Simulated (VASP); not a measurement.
# GaP (P6_3mc) in VASP: single point with r2SCAN

Aim: the single point of GaP with r2SCAN.

Program: VASP 6.6.1. These are calculated values, not measurements. Logs are shortened: lines on timing, memory, paths and dates and some standing lists are left out, and cuts for length are marked.

## 1. The crystal as given

The structure is hexagonal, space group P6_3mc (No. 186). The conventional cell has a = 3.833 Å, b = 3.833 Å, c = 6.318 Å, α = 90.00°, β = 90.00°, γ = 120.00°. Around Ga (site symmetry 3m) lie 4 P at 2.35 to 2.36 Å. P (site symmetry 3m) is surrounded by 4 Ga at 2.35 to 2.36 Å.

The cell was built by a generator and needn't be a form met in nature.

## 2. Single point, r2SCAN

Input file POSCAR:

```
GaP
1.0
    3.8333764138      0.0000000000      0.0000000000
   -1.9166882069      3.3198013566      0.0000000000
    0.0000000000      0.0000000000      6.3181193868
Ga P
2 2
Direct
    0.3333333333      0.6666666667      0.0015431868
    0.6666666667      0.3333333333      0.5015431868
    0.3333333333      0.6666666667      0.3754568132
    0.6666666667      0.3333333333      0.8754568132
```

Input file INCAR.step1:

```
ALGO     = Normal         # electronic algorithm
EDIFF    = 1E-4           # SCF threshold, eV
ENCUT    = 520            # plane-wave cutoff, eV
GGA      = PE             # functional
ISMEAR   = 0              # smearing method
LASPH    = T              # aspherical terms in the spheres
LCHARG   = F              # write CHGCAR
LREAL    = F              # projectors in reciprocal space
LWAVE    = T              # write WAVECAR
NBANDS   = 26             # bands
NELM     = 100            # most SCF steps
PREC     = Accurate       # precision mode
SIGMA    = 0.02           # smearing width, eV
```

Input file INCAR.step2:

```
ALGO     = Normal         # electronic algorithm
EDIFF    = 1E-7           # SCF threshold, eV
ENCUT    = 520            # plane-wave cutoff, eV
ISIF     = 2              # what is computed and relaxed
ISMEAR   = 0              # smearing method
ISTART   = 1            
LASPH    = T              # aspherical terms in the spheres
LCHARG   = T              # write CHGCAR
LELF     = T              # ELF
LMIXTAU  = T            
LREAL    = F              # projectors in reciprocal space
LVHAR    = T            
LWAVE    = F              # write WAVECAR
METAGGA  = R2SCAN         # meta-GGA
NBANDS   = 26             # bands
NELM     = 100            # most SCF steps
PREC     = Accurate       # precision mode
SIGMA    = 0.02           # smearing width, eV
```

Input file KPOINTS:

```
k-points
0
Gamma
  9 9 4
```

Potentials or basis: VASP PAW PBE potentials, release 64 (Ga_d, P).

Run with:

```console
$ cat potpaw_PBE.64/Ga_d/POTCAR potpaw_PBE.64/P/POTCAR > POTCAR
$ cp INCAR.step1 INCAR
$ mpirun -np 1 vasp_std > vasp.out
$ cp INCAR.step2 INCAR
$ mpirun -np 1 vasp_std > vasp.out
```

OUTCAR:

```text
EDIFF = 1E-7
   ENCUT = 520
   ISIF = 2
   ISMEAR = 0
   ISTART = 1
   LASPH = T
   LREAL = F
   METAGGA = R2SCAN
   NELM = 100
   PREC = Accurate

 ion  position               nearest neighbor table
   1  0.333  0.667  0.002-   4 2.35   4 2.35   4 2.35   3 2.36
   2  0.667  0.333  0.502-   3 2.35   3 2.35   3 2.35   4 2.36
   3  0.333  0.667  0.375-   2 2.35   2 2.35   2 2.35   1 2.36
   4  0.667  0.333  0.875-   1 2.35   1 2.35   1 2.35   2 2.36

  LATTYP: Found a hexagonal cell.
 ALAT       =     3.8333764138
 C/A-ratio  =     1.6481865345

  Lattice vectors:

 A1 = (   3.8333764138,   0.0000000000,   0.0000000000)
 A2 = (  -1.9166882069,   3.3198013566,   0.0000000000)
 A3 = (   0.0000000000,   0.0000000000,   6.3181193868)

Analysis of symmetry for initial positions (statically):
=====================================================================
 Subroutine PRICEL returns:
 Original cell was already a primitive cell.

 Routine SETGRP: Setting up the symmetry group for a
 hexagonal supercell.

 Subroutine GETGRP returns: Found 12 space group operations
 (whereof  6 operations were pure point group operations)
 out of a pool of 24 trial point group operations.

The static configuration has the point symmetry C_3v.
 The point group associated with its full space group is C_6v.

Analysis of symmetry for dynamics (positions and initial velocities):
=====================================================================
 Subroutine PRICEL returns:
 Original cell was already a primitive cell.

 Routine SETGRP: Setting up the symmetry group for a
 hexagonal supercell.

 Subroutine GETGRP returns: Found 12 space group operations
 (whereof  6 operations were pure point group operations)
 out of a pool of 24 trial point group operations.

The dynamic configuration has the point symmetry C_3v.
 The point group associated with its full space group is C_6v.

 Subroutine INISYM returns: Found 12 space group operations
 (whereof  6 operations are pure point group operations),
 and found     1 'primitive' translations

----------------------------------------------------------------------------------------

                                     Primitive cell

  volume of cell :      80.4047

  direct lattice vectors                    reciprocal lattice vectors
     3.833376414  0.000000000  0.000000000     0.260866633  0.150611421  0.000000000
    -1.916688207  3.319801357  0.000000000     0.000000000  0.301222842  0.000000000
     0.000000000  0.000000000  6.318119387     0.000000000  0.000000000  0.158274945

  length of vectors
     3.833376414  3.833376414  6.318119387     0.301222842  0.301222842  0.158274945

  position of ions in fractional coordinates (direct lattice)
     0.333333333  0.666666667  0.001543187
     0.666666667  0.333333333  0.501543187
     0.333333333  0.666666667  0.375456813
     0.666666667  0.333333333  0.875456813

  ion indices of the primitive-cell ions
   primitive index   ion index
                 1           1
                 2           2
                 3           3
                 4           4

----------------------------------------------------------------------------------------

 KPOINTS: k-points

Automatic generation of k-mesh.
 Grid dimensions read from file:
 generate k-points for:    9    9    4

 Generating k-lattice:

  Cartesian coordinates                     Fractional coordinates (reciprocal lattice)
     0.028985181  0.016734602  0.000000000     0.111111111  0.000000000  0.000000000
     0.000000000  0.033469205  0.000000000     0.000000000  0.111111111  0.000000000
     0.000000000  0.000000000  0.039568736     0.000000000  0.000000000  0.250000000

  Length of vectors
     0.033469205  0.033469205  0.039568736

  Shift w.r.t. Gamma in fractional coordinates (k-lattice)
     0.000000000  0.000000000  0.000000000

 Subroutine IBZKPT returns following result:
 ===========================================

 Found     36 irreducible k-points:

 Following reciprocal coordinates:
            Coordinates               Weight
  0.000000  0.000000  0.000000      1.000000
  0.111111  0.000000  0.000000      6.000000
  0.222222 -0.000000  0.000000      6.000000
  0.333333  0.000000  0.000000      6.000000
  0.444444 -0.000000  0.000000      6.000000
  0.111111  0.111111  0.000000      6.000000
[... 16 lines left out ...]
  0.333333  0.222222  0.250000     24.000000
  0.333333  0.333333  0.250000      4.000000
 [... further k-points ...]
   k-points           NKPTS =     36   k-points in BZ     NKDIM =     36   number of bands    NBANDS=     26
   number of dos      NEDOS =    301   number of ions     NIONS =      4
   total plane-waves  NPLWV =  43200
   dimension x,y,z NGX =    30 NGY =   30 NGZ =   48
   dimension x,y,z NGXF=    60 NGYF=   60 NGZF=   96
   ions per type =               2   2
   NGX,Y,Z   is equivalent  to a cutoff of  13.01, 13.01, 12.63 a.u.
   NGXF,Y,Z  is equivalent  to a cutoff of  26.02, 26.02, 25.26 a.u.
 SYSTEM =  unknown system
   PREC   = accura    normal or accurate (medium, high low for compatibility)
   ISTART =      1    job   : 0-new  1-cont  2-samecut
   ICHARG =      0    charge: 1-file 2-atom 10-const
   ISPIN  =      1    spin polarized calculation?
   LNONCOLLINEAR =      F non collinear calculations
   LSORBIT =      F    spin-orbit coupling
   LASPH  =      T    aspherical Exc in radial PAW
   ENCUT  =  520.0 eV  38.22 Ry    6.18 a.u.   7.13  7.13 11.75*2*pi/ulx,y,z
   NELM   =    100;   NELMIN=  2; NELMDL=  0     # of ELM steps
   EDIFF  = 0.1E-06   stopping-criterion for ELM
   LREAL  =      F    real-space projection
   EDIFFG = 0.1E-05   stopping-criterion for IOM
   NSW    =      0    number of steps for IOM
   IBRION =     -1    ionic relax: 0-MD 1-quasi-New 2-CG
   NFREE  =      0    steps in history (QN), initial steepest desc. (CG)
   ISIF   =      2    stress and relaxation
   ISYM   =      2    0-nonsym 1-usesym 2-fastsym
   POTIM  = 0.5000    time-step for ionic-motion
   TEBEG  =    0.0;   TEEND  =   0.0 temperature during run
   PSTRESS=    0.0 pullay stress
   NELECT =      36.0000    total number of electrons
   NUPDOWN=      -1.0000    fix difference up-down
   EMIN   =  10.00;   EMAX   =-10.00  energy-range for DOS
   EFERMI =   0.00;   METHOD = LEGACY
   ISMEAR =     0;   SIGMA  =   0.02  broadening in eV -4-tet -1-fermi 0-gaus
   EFERMI_NEDOS =   21; number of points for ismear=-14 and -15
   IALGO  =     38    algorithm
   IMIX   =      4    mixing-type and parameters
     AMIX     =   0.40;   BMIX     =  1.00
     AMIX_MAG =   1.60;   BMIX_MAG =  1.00
  volume/ion in A,a.u.               =      20.10       135.65
  Fermi-wavevector in a.u.,A,eV,Ry     =   1.252416  2.366723 21.341355  1.568545
  Thomas-Fermi vector in A             =   2.386317
   LORBIT       =      0    0 simple, 1 ext, 2 COOP (PROOUT), +10 PAW based schemes
   METAGGA = R2SCAN    functional components
   LHFCALC =     F    Hartree Fock is set to
   AEXX    =    0.0000 exact exchange contribution
   IVDW    =     0    specifies the selected vdW correction
   LEPSILON=     F    determine dielectric tensor
   LRPA    =     F    only Hartree local field effects (RPA)
 non-spin polarized calculation
 Gauss-broadening in eV      SIGMA  =   0.02
  energy-cutoff  :      520.00
  volume of cell :       80.40
 maximum number of plane-waves:      2208
 NGX is ok and might be reduce to    30
   NGX = 15   NGY = 15   NGZ = 23

 number of electron      35.9999985 magnetization

 Free energy of the ion-electron system (eV)
  ---------------------------------------------------
  ext. energy  EPLUGINS =         0.00000000
  ---------------------------------------------------
  free energy    TOTEN  =       -42.88862491 eV

  energy without entropy =      -42.88862491  energy(sigma->0) =      -42.88862491

 E-fermi :   4.7781     XC(G=0): -10.5774

 val. band max:        4.6388635962   @ k =   0.0000   0.0000   0.0000
 cond. band min:       6.3894304993   @ k =   0.0000   0.0000   0.0000
 fundamental gap:      1.7505669031
 Fermi energy:         4.7781419773

 k-point     1 :       0.0000    0.0000    0.0000
  band No.  band energies     occupation
      1     -10.5670      2.00000
      2     -10.4705      2.00000
      3     -10.4655      2.00000
      4     -10.4655      2.00000
      5     -10.4491      2.00000
      6     -10.4491      2.00000
[... 18 lines left out ...]
     25      10.5451      0.00000
     26      13.0034      0.00000

 k-point     2 :       0.1111    0.0000    0.0000
  band No.  band energies     occupation
      1     -10.5710      2.00000
      2     -10.4803      2.00000
      3     -10.4661      2.00000
      4     -10.4613      2.00000
      5     -10.4440      2.00000
      6     -10.4438      2.00000
[... 18 lines left out ...]
     25      11.0672      0.00000
     26      12.0906      0.00000

 k-point     3 :       0.2222   -0.0000    0.0000
  band No.  band energies     occupation
      1     -10.5815      2.00000
      2     -10.5129      2.00000
      3     -10.4569      2.00000
      4     -10.4519      2.00000
      5     -10.4308      2.00000
      6     -10.4304      2.00000
[... 18 lines left out ...]
     25      11.9591      0.00000
     26      12.3769      0.00000

 k-point     4 :       0.3333    0.0000    0.0000
  band No.  band energies     occupation
      1     -10.5934      2.00000
      2     -10.5462      2.00000
      3     -10.4476      2.00000
      4     -10.4437      2.00000
      5     -10.4169      2.00000
      6     -10.4148      2.00000
[... 18 lines left out ...]
     25      12.6688      0.00000
     26      13.9496      0.00000
[... 496 lines left out ...]
      1     -10.5857      2.00000
      2     -10.5607      2.00000
      3     -10.4414      2.00000
      4     -10.4366      2.00000
      5     -10.4192      2.00000
      6     -10.4180      2.00000
[... 18 lines left out ...]
     25      11.6709      0.00000
     26      13.1755      0.00000

 k-point    23 :       0.3333    0.2222    0.2500
  band No.  band energies     occupation
      1     -10.5872      2.00000
      2     -10.5736      2.00000
      3     -10.4403      2.00000
      4     -10.4286      2.00000
      5     -10.4171      2.00000
      6     -10.4139      2.00000
[... 18 lines left out ...]
     25      12.9596      0.00000
     26      13.3433      0.00000

 k-point    24 :       0.3333    0.3333    0.2500
  band No.  band energies     occupation
      1     -10.5811      2.00000
      2     -10.5811      2.00000
      3     -10.4413      2.00000
      4     -10.4196      2.00000
      5     -10.4196      2.00000
      6     -10.4156      2.00000
[... 18 lines left out ...]
     25      13.3564      0.00000
     26      13.6621      0.00000

 [... further k-points ...]

------------------------ aborting loop because EDIFF is reached ----------------------------------------

  FORCE on cell =-STRESS in cart. coord.  units (eV):
  Direction    XX          YY          ZZ          XY          YZ          ZX
  --------------------------------------------------------------------------------------
  -------------------------------------------------------------------------------------
  Total        0.2977688      0.2977688      0.3557165      0.0000000      0.0000000     -0.0000000
  in kB        5.9334653      5.9334653      7.0881547      0.0000000      0.0000000     -0.0000000
  external PRESSURE =       6.3183618 kB  Pullay stress =       0.0000000 kB

 VOLUME and BASIS-vectors are now :
 -----------------------------------------------------------------------------
  energy-cutoff  :      520.00
  volume of cell :       80.40
      direct lattice vectors                 reciprocal lattice vectors
     3.833376414  0.000000000  0.000000000     0.260866633  0.150611421  0.000000000
    -1.916688207  3.319801357  0.000000000     0.000000000  0.301222842  0.000000000
     0.000000000  0.000000000  6.318119387     0.000000000  0.000000000  0.158274945

 POSITION                                       TOTAL-FORCE (eV/Angst)
 -----------------------------------------------------------------------------------
     -0.00000      2.21320      0.00975         0.000000     -0.000000     -0.001819
      1.91669      1.10660      3.16881        -0.000000      0.000000     -0.001819
     -0.00000      2.21320      2.37218         0.000000      0.000000      0.001819
      1.91669      1.10660      5.53124         0.000000      0.000000      0.001819
 -----------------------------------------------------------------------------------
    total drift:                                0.000000      0.000001     -0.031070

  FREE ENERGIE OF THE ION-ELECTRON SYSTEM (eV)
  ---------------------------------------------------
  free  energy   TOTEN  =       -42.8886249149 eV

  energy  without entropy=      -42.8886249149  energy(sigma->0) =      -42.88862491
```

Run time: 4 min. Hardware: 1 thread of Intel Xeon Platinum 8488C (Sapphire Rapids), shared host; peak memory 0.24 GiB.

What came out:

- Free energy: -42.8886 eV
- Pressure: 0.6 GPa
- Band gap on the k mesh: 1.75 eV, direct

Stress tensor (GPa, compression positive):
```
0.59 0.00 0.00
0.00 0.59 0.00
0.00 0.00 0.71
```

Caveat: the PAW data sets were made with another functional, which shifts forces and pressure a little; an odd mesh through Γ misses points on the zone boundary, where band edges often lie.
